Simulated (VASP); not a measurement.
## VASP 6.6.1 run: Mg₂Sn

INCAR

```
NSW = 0
ISIF = 2
NELM = 120
IBRION = -1
SIGMA = 0.02
LASPH = .TRUE.
LCHARG = .FALSE.
PREC = Accurate
LREAL = .FALSE.
LWAVE = .FALSE.
GGA = PE
NBANDS = 16
ENCUT = 520
ISMEAR = -1
EDIFF = 1E-7
```

KPOINTS

```
KPOINTS created by Atomic Simulation Environment
0
Gamma
2 2 2
0 0 0
```

POSCAR

```
Sn Mg
 1.0000000000000000
    -0.0649667324000000    3.3825672553000001    3.3825672553000001
     3.3825672553000001   -0.0649667324000000    3.3825672553000001
     3.3825672553000001    3.3825672553000001   -0.0649667324000000
 Sn  Mg
   1   2
Cartesian
 -0.0000000000000000 -0.0000000000000000 -0.0000000000000000
  1.6846478095336976  1.6846478095336976  1.6846478095336979
  5.0155199686663021  5.0155199686663021  5.0155199686663030
```

The recommended PBE PAW datasets give the neutral cell 18 valence electrons.

Command

```
mpirun -np 1 vasp_std
```

OSZICAR

```
N       E                     dE             d eps       ncg     rms          rms(c)
DAV:   1     0.980216360079E+02    0.98022E+02   -0.82701E+03   128   0.111E+03
DAV:   2     0.250911733152E+01   -0.95513E+02   -0.91885E+02   136   0.306E+02
DAV:   3    -0.563445001109E+01   -0.81436E+01   -0.80981E+01   160   0.761E+01
DAV:   4    -0.584569862720E+01   -0.21125E+00   -0.21117E+00   184   0.136E+01
DAV:   5    -0.585481071231E+01   -0.91121E-02   -0.91120E-02   160   0.256E+00    0.399E+00
DAV:   6    -0.545071165616E+01    0.40410E+00   -0.46447E-01   160   0.309E+00    0.146E+00
DAV:   7    -0.544594033269E+01    0.47713E-02   -0.10025E-01   176   0.284E+00    0.946E-01
DAV:   8    -0.545203653464E+01   -0.60962E-02   -0.28490E-02   152   0.206E+00    0.197E-01
DAV:   9    -0.545291579875E+01   -0.87926E-03   -0.40200E-03   160   0.744E-01    0.820E-02
DAV:  10    -0.545366144631E+01   -0.74565E-03   -0.64128E-04   144   0.137E-01    0.271E-02
DAV:  11    -0.545379094530E+01   -0.12950E-03   -0.21063E-04   144   0.115E-01    0.138E-02
DAV:  12    -0.545381725083E+01   -0.26306E-04   -0.63022E-05   160   0.386E-02    0.226E-03
DAV:  13    -0.545381889358E+01   -0.16428E-05   -0.24743E-06   176   0.733E-03    0.167E-03
DAV:  14    -0.545381951279E+01   -0.61921E-06   -0.92537E-07   160   0.450E-03    0.281E-04
DAV:  15    -0.545381953420E+01   -0.21409E-07   -0.18190E-08   120   0.121E-03
   1 F= -.54538195E+01 E0= -.54516914E+01  d E =-.425635E-02
```

From OUTCAR

```
k-points           NKPTS =      4   k-points in BZ     NKDIM =      4   number of bands    NBANDS=     16

   NELECT =      18.0000    total number of electrons

   dimension x,y,z NGX =    36 NGY =   36 NGZ =   36
   dimension x,y,z NGXF=    72 NGYF=   72 NGZF=   72

  energy-cutoff  :      520.00
  volume of cell :       79.63
      direct lattice vectors                 reciprocal lattice vectors
    -0.064966732  3.382567255  3.382567255    -0.143624939  0.146437466  0.146437466
     3.382567255 -0.064966732  3.382567255     0.146437466 -0.143624939  0.146437466
     3.382567255  3.382567255 -0.064966732     0.146437466  0.146437466 -0.143624939

 k-points in reciprocal lattice and weights: KPOINTS created by Atomic Simulation Env
   0.00000000  0.00000000  0.00000000       0.125
   0.50000000  0.00000000 -0.00000000       0.375
   0.50000000  0.50000000  0.00000000       0.375
   0.50000000  0.50000000  0.50000000       0.125

 E-fermi :   3.9747

 k-point     1 :       0.0000    0.0000    0.0000
  band No.  band energies     occupation
      1     -17.0132      2.00000
      2     -17.0068      2.00000
      3     -17.0068      2.00000
      4     -16.9796      2.00000
      5     -16.9796      2.00000
      6      -4.8980      2.00000
      7       4.0333      0.10107
      8       4.0333      0.10107
      9       4.1176      0.00157
     10       5.3200      0.00000
     11       6.1302      0.00000
     12       6.1302      0.00000
     13       6.4596      0.00000
     14       8.0089      0.00000
     15       9.5010      0.00000
     16       9.5010      0.00000

 k-point     2 :       0.5000    0.0000   -0.0000
  band No.  band energies     occupation
      1     -17.0112      2.00000
      2     -17.0051      2.00000
      3     -17.0048      2.00000
      4     -16.9790      2.00000
      5     -16.9788      2.00000
      6      -3.7305      2.00000
      7      -0.6090      2.00000
      8       3.2879      2.00000
      9       3.2969      2.00000
     10       4.7269      0.00000
     11       6.2883      0.00000
     12       6.4253      0.00000
     13       8.1350      0.00000
     14      10.6670      0.00000
     15      10.8520      0.00000
     16      11.5941      0.00000

 k-point     3 :       0.5000    0.5000    0.0000
  band No.  band energies     occupation
      1     -17.0131      2.00000
      2     -17.0039      2.00000
      3     -17.0007      2.00000
      4     -16.9814      2.00000
      5     -16.9770      2.00000
      6      -3.2242      2.00000
      7      -0.4083      2.00000
      8       1.9617      2.00000
      9       2.1053      2.00000
     10       3.9077      1.93209
     11       4.3690      0.00000
     12      11.1090      0.00000
     13      11.1161      0.00000
     14      11.5867      0.00000
     15      11.9513      0.00000
     16      12.0539      0.00000

 ...

  Total        1.2282919      1.2282919      1.2282919     -0.1791890     -0.1791890     -0.1791890
  in kB       24.7120851     24.7120851     24.7120851     -3.6051144     -3.6051144     -3.6051144
  external PRESSURE =      24.7120851 kB  Pullay stress =       0.0000000 kB

 POSITION                                       TOTAL-FORCE (eV/Angst)
 -----------------------------------------------------------------------------------
      0.00000      0.00000      0.00000         0.000000     -0.000000     -0.000000
      1.68465      1.68465      1.68465         0.119703      0.119703      0.119703
      5.01552      5.01552      5.01552        -0.119703     -0.119703     -0.119703
 -----------------------------------------------------------------------------------
    total drift:                                0.000000      0.000000      0.000000

  FREE ENERGIE OF THE ION-ELECTRON SYSTEM (eV)
  ---------------------------------------------------
  free  energy   TOTEN  =        -5.4538195342 eV

  energy  without entropy=       -5.4495631834  energy(sigma->0) =       -5.45169136
```

It converged. Results: gap between bands v and c on the k mesh -0.21 eV (bands overlap: a metal); least direct gap on the k mesh 1.20 eV; pressure 2.5 GPa; largest force 0.21 eV/Å. Band v is the last that the valence electrons fill when counted band by band, and c is the next.

These settings aren't sound, so the numbers aren't properties of the crystal.

On sound settings PBE gives a gap of -0.35 eV on its mesh and a pressure of -0.4 GPa for the intended cell.

The run took about 8.3 s on one core of a shared host (Intel Xeon Platinum 8488C) and held 0.19 GiB at most.
